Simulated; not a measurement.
An input:

```yaml
crystal:
  lattice:
    - [4.1958151593, 0.0, 0.0]
    - [-2.0979075796, 3.6336825175, 0.0]
    - [0.0, 0.0, 6.8761025451]
  atoms:
    - { symbol: Sr, position: [0.3333333333, 0.6666666667, 0.25] }
    - { symbol: Sr, position: [0.6666666667, 0.3333333333, 0.75] }
hamiltonian:
  xc: pbesol
  pseudopotentials:
    kind: paw
    paw:
      Sr: "pseudopotentials/Sr.paw"
basis:
  ecutwfc: 420
  fft_grid_basis: typed
kpoints:
  mp_grid: { grid: [14, 14, 8], shift: [0, 0, 0] }
magnetization:
  spin_polarized: false
scf:
  occupations: { method: fermi_dirac, width: 0.1 }
```

Terminal output

```
Warning: the record states the generating functional pbe (its physics header spells it `PBE`), which answers neither for hamiltonian.xc's functional nor for the pbesol family's — results may be inconsistent (PPs are generated against a specific XC)
Engine: dft, aarch64-unknown-linux-gnu
Pseudopotentials: kind: paw
Pseudopotential: Sr, paw, valence charge 10, recommended cutoff 420 eV (normal) 
Functional definition: PBEsol
  exchange = pbesol_x
  correlation = pbesol_c
Crystal: 2 atoms, lattice volume = 104.835 Å³
Basis set: ecut = 420 eV, 1997 PW (Γ)
Bands: 14, of which v1, the nominal top of the filled ones, is band 10 counted from 1 (9 counted from 0)
Symmetry: 24 space group operations
Space group: P63/mmc (ITA 194), of the structure as read, at distance tolerance 4.7e-5 Å
k-points: 120 of 1568
Non-local potential: Sr, projectors of the file, l = 0: 3, l = 1: 2, l = 2: 2
PAW form: soft (Blöchl's): semilocal exchange-correlation on the pseudo side does not see the compensation charge
PAW frozen core: Sr, regenerated for the run's functional, and the local potential with it (the file was generated under x = pbe(κ = 0.804, μ = 0.2195149727645171), c = pbe(β = 0.06672455060314922))
PAW one-centre angular grid: Sr, 110 points (default); XC on 64 Gauss nodes
Initial density: superposition of atomic densities (neutral atoms: chi_scale 0, normalization atom), corrected by the library's trained network
Initial wavefunctions: pseudopotential atomic-orbital guess
Functional: x = pbesol(κ = 0.804, μ = 0.12345679012345678), c = pbesol(β = 0.046)
SCF iter   1: F=—  HF=-6984.461660 eV  |F-HF|=—  |Δ(HF+E_count)|=         —  Δρ=1.78e-3  dr2=5.72e-3  ethr=1.77e-3  ⟨swp⟩=8.8  Hψ=28187  notcnv=0
automatic band count: the SCF goes on with 18 bands, as 14 were too few: the levels above may hold too much charge
SCF iter   2: F=—  HF=-6984.462082 eV  |F-HF|=—  |Δ(HF+E_count)|=   4.22e-4  Δρ=1.09e-3  dr2=2.88e-3  ethr=2.86e-5  ⟨swp⟩=2.0  Hψ=3819  notcnv=0
SCF iter   3: F=—  HF=-6984.461488 eV  |F-HF|=—  |Δ(HF+E_count)|=   5.95e-4  Δρ=2.05e-4  dr2=7.04e-5  ethr=1.44e-5  ⟨swp⟩=1.4  Hψ=2239  notcnv=0
SCF iter   4: F=—  HF=-6984.461476 eV  |F-HF|=—  |Δ(HF+E_count)|=   1.19e-5  Δρ=5.37e-5  dr2=2.35e-6  ethr=3.52e-7  ⟨swp⟩=2.3  Hψ=2665  notcnv=0
SCF iter   5: F=—  HF=-6984.461476 eV  |F-HF|=—  |Δ(HF+E_count)|=   6.92e-7  Δρ=1.04e-5  dr2=1.52e-7  ethr=1.18e-8  ⟨swp⟩=2.6  Hψ=3578  notcnv=0
SCF iter   6: F=-6984.461476 eV  HF=-6984.461476 eV  |F-HF|=2.15e-9  |Δ(HF+E_count)|=   3.36e-8  Δρ=2.32e-6  dr2=7.47e-9  ethr=5.00e-10  ⟨swp⟩=2.0  Hψ=3787  notcnv=0
SCF 1 converged in 6 iterations: F = -6984.461476 eV  dr2 = 7.47e-9
SCF converged after 6 iterations
Free energy (F): -6984.461476 eV
Harris-Foulkes:  -6984.461476 eV  (|F-HF|=2.15e-9)
Internal energy: -6984.371216 eV  (E = F + TS)
E sigma→0 (E₀):  -6984.416346 eV
Entropy (-TS):   -0.090261 eV (-45.130 meV/atom)
Fermi energy:    5.302861 eV
--- Per-component energies (eV) ---
  E_band       = -265.074566
  E_kinetic    = 483.558741
  E_local      = -1518.174341  (includes V_loc(G=0)·N_el)
  E_nonlocal   = 408.637592
  E_hartree    = 380.914801
  E_xc         = -339.158300
  E_vxc        = -317.486946  (∫ρ·V_xc dr)
  E_paw        = -5289.158669  (= ΣΔE_a)
  E_vpaw       = -83.441374  (= ΣTr[D̂ρ^β])
  E_aug_tail   = -0.000003  (compensation charges beyond the density's cutoff)
  E_ewald      = -1111.259731
  E_core_change = 0.268695  (= ΣΔE_core)
  E_smearing   = -0.090261  (= −TS)
  E_closure    = 0.000000  (closes the sum)
  Σ components = -6984.461476   (vs F -6984.461476, Δ=0.00e0)
```

The run behind this (2 atoms in its input) took 4.2 s of wall time on 2 threads of Arm Neoverse V2. The host was shared with other jobs. The program was a development build.
